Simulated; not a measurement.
An input (plane waves, PAW) for LaC2 (CaC2-type structure) that has something wrong with it:

```yaml
crystal:
  lattice:
    - [-1.9761748142, 1.9761748142, 3.2853793381]
    - [1.9761748142, -1.9761748142, 3.2853793381]
    - [1.9761748142, 1.9761748142, -3.2853793381]
  atoms:
    - { symbol: La, position: [0.0, 0.0, 0.0] }
    - { symbol: C, position: [0.4014236001, 0.4014236001, 0.0] }
    - { symbol: C, position: [0.5985763999, 0.5985763999, 0.0] }
basis:
  ecutwfc: 420
  ecutrho_ratio: 1
kpoints:
  mp_grid: { grid: [12, 12, 12] }
hamiltonian:
  xc: pbe
scf:
  occupations: { method: gaussian, width: 0.05 }
  max_iter: 80
output:
  forces: true
  stress: true
magnetization:
  noncollinear: true
  spin_orbit: true
```

Launched as:
```sh
dft run input.yaml --threads 4 --pin off --max-ram 8192MiB --backend cpu --events-out ev --progress --plain --runs-dir out
```

**Question.** What is wrong with it?

**Answer.** A density cutoff of only 1 times the waves' cutoff, where the density, a product of two waves, needs 4 times. Against the sound input: basis.ecutrho_ratio: 4 → 1 (the cap on iterations is only a precaution).

What the program printed:

```
Warning: basis.ecutrho_ratio = 1 (ecutrho = 420 eV) is below the records' recommended 1680 eV
```

```
SCF iter   1: F=—  HF=-6758.533519 eV  |F-HF|=—  |Δ(HF+E_count)|=         —  Δρ=7.19e-2  dr2=2.78e0  dr2_m=0.00e0 (ungated)  ethr=3.10e-3  |M|=0.00e0 ∫|m|=0.00e0 μB  |m|>n=0.0e0 m-floor=0.0e0 τ_xc=0.0e0  β_m=0.30  ⟨swp⟩=4.6  Hψ=25331  notcnv=0  defer=36
SCF iter   2: F=—  HF=-6758.113777 eV  |F-HF|=—  |Δ(HF+E_count)|=   4.20e-1  Δρ=4.98e-2  dr2=1.25e0  dr2_m=0.00e0 (ungated)  ethr=3.10e-3  |M|=0.00e0 ∫|m|=0.00e0 μB  |m|>n=0.0e0 m-floor=0.0e0 τ_xc=0.0e0  β_m=0.60  ⟨swp⟩=2.7  Hψ=8315  notcnv=0  defer=652
SCF iter   3: F=—  HF=-6757.773233 eV  |F-HF|=—  |Δ(HF+E_count)|=   3.41e-1  Δρ=8.73e-3  dr2=3.78e-2  dr2_m=0.00e0 (ungated)  ethr=3.10e-3  |M|=0.00e0 ∫|m|=0.00e0 μB  |m|>n=0.0e0 m-floor=0.0e0 τ_xc=0.0e0  β_m=0.80  ⟨swp⟩=3.1  Hψ=7134  notcnv=0  defer=652
SCF iter   4: F=—  HF=-6757.772861 eV  |F-HF|=—  |Δ(HF+E_count)|=   3.71e-4  Δρ=1.98e-3  dr2=2.87e-3  dr2_m=0.00e0 (ungated)  ethr=1.99e-4  |M|=0.00e0 ∫|m|=0.00e0 μB  |m|>n=0.0e0 m-floor=0.0e0 τ_xc=0.0e0  β_m=0.90  ⟨swp⟩=4.0  Hψ=10270  notcnv=0  defer=648
SCF iter   5: F=—  HF=-6757.773811 eV  |F-HF|=—  |Δ(HF+E_count)|=   9.50e-4  Δρ=6.46e-4  dr2=1.98e-4  dr2_m=0.00e0 (ungated)  ethr=1.51e-5  |M|=0.00e0 ∫|m|=0.00e0 μB  |m|>n=0.0e0 m-floor=0.0e0 τ_xc=0.0e0  β_m=0.95  ⟨swp⟩=2.2  Hψ=6264  notcnv=0  defer=648
SCF iter   6: F=—  HF=-6757.773948 eV  |F-HF|=—  |Δ(HF+E_count)|=   1.37e-4  Δρ=1.47e-4  dr2=1.00e-5  dr2_m=0.00e0 (ungated)  ethr=1.04e-6  |M|=0.00e0 ∫|m|=0.00e0 μB  |m|>n=0.0e0 m-floor=0.0e0 τ_xc=0.0e0  β_m=0.98  ⟨swp⟩=2.9  Hψ=7531  notcnv=0  defer=648
SCF iter   7: F=—  HF=-6757.773962 eV  |F-HF|=—  |Δ(HF+E_count)|=   1.38e-5  Δρ=2.62e-5  dr2=2.36e-7  dr2_m=0.00e0 (ungated)  ethr=5.28e-8  |M|=0.00e0 ∫|m|=0.00e0 μB  |m|>n=0.0e0 m-floor=0.0e0 τ_xc=0.0e0  β_m=0.99  ⟨swp⟩=2.7  Hψ=6952  notcnv=0  defer=648
SCF iter   8: F=-6757.773962 eV  HF=-6757.773962 eV  |F-HF|=4.47e-9  |Δ(HF+E_count)|=   4.46e-7  Δρ=2.96e-6  dr2=2.60e-9  dr2_m=0.00e0 (ungated)  ethr=5.26e-10  |M|=0.00e0 ∫|m|=0.00e0 μB  |m|>n=0.0e0 m-floor=0.0e0 τ_xc=0.0e0  ⟨swp⟩=4.4  Hψ=14687  notcnv=0
```

```
SCF 1 converged in 8 iterations: F = -6757.773962 eV  dr2 = 2.60e-9
SCF converged after 8 iterations
Magnetization: |M| = 0.0000 μB,  M = (+0.0000, +0.0000, +0.0000) μB
Absolute magnetization: 0.0000 μB (∫|m|)
  site 0: m = (+0.0000, +0.0000, +0.0000) μB, |m| = 0.0000 μB  (R = 1.09 Å)
  site 1: m = (+0.0000, +0.0000, +0.0000) μB, |m| = 0.0000 μB  (R = 0.53 Å)
  site 2: m = (+0.0000, +0.0000, +0.0000) μB, |m| = 0.0000 μB  (R = 0.53 Å)
Free energy (F): -6757.773962 eV
E sigma→0 (E₀):  -6757.773290 eV
Entropy (-TS):   -0.001345 eV (-0.448 meV/atom)
Fermi energy:    10.387554 eV
--- Forces (eV/Å), atoms counted from 1 ---
  atom   1  La     0.00000000     0.00000000     0.00000000
  atom   2  C      0.00000000     0.00000000    -0.09185993
  atom   3  C      0.00000000     0.00000000     0.09185993
--- Stress (GPa, compression-positive) ---
        0.007850       0.000000       0.000000
        0.000000       0.007850       0.000000
        0.000000       0.000000      -0.640263
  P = ⅓ Tr σ = -0.2082 GPa (-2.082 kbar)
settings of this run that can trade accuracy for cost: basis.ecutrho_ratio < 4. Do not mix this run's numbers with those of runs without the same settings; the input reference describes each key
```

The run converged all the same; its warnings (cutoff below recommended) point to the fault. Its energy lies 2 meV/atom from the sound one. It ran for 18 s on 4 threads of Intel(R) Xeon(R) Platinum 8175M CPU @ 2.50GHz (Skylake/Cascade Lake) (shared host), peak memory 0.86 GiB. The run before the change (PBE with spin–orbit coupling, 420 eV, 12×12×12 mesh) gave:

```tsv
run	P (GPa)	gap on the mesh (eV)	cell moment (μB)	largest force component (eV/Å)
sound	0.0	metal	0.00 (no moment typed)	0.008
spoiled	-0.2	metal	0.00 (no moment typed)	0.092
```

The start was a prototype's sites filled with these elements; the Crystallography Open Database holds the compound in this structure.
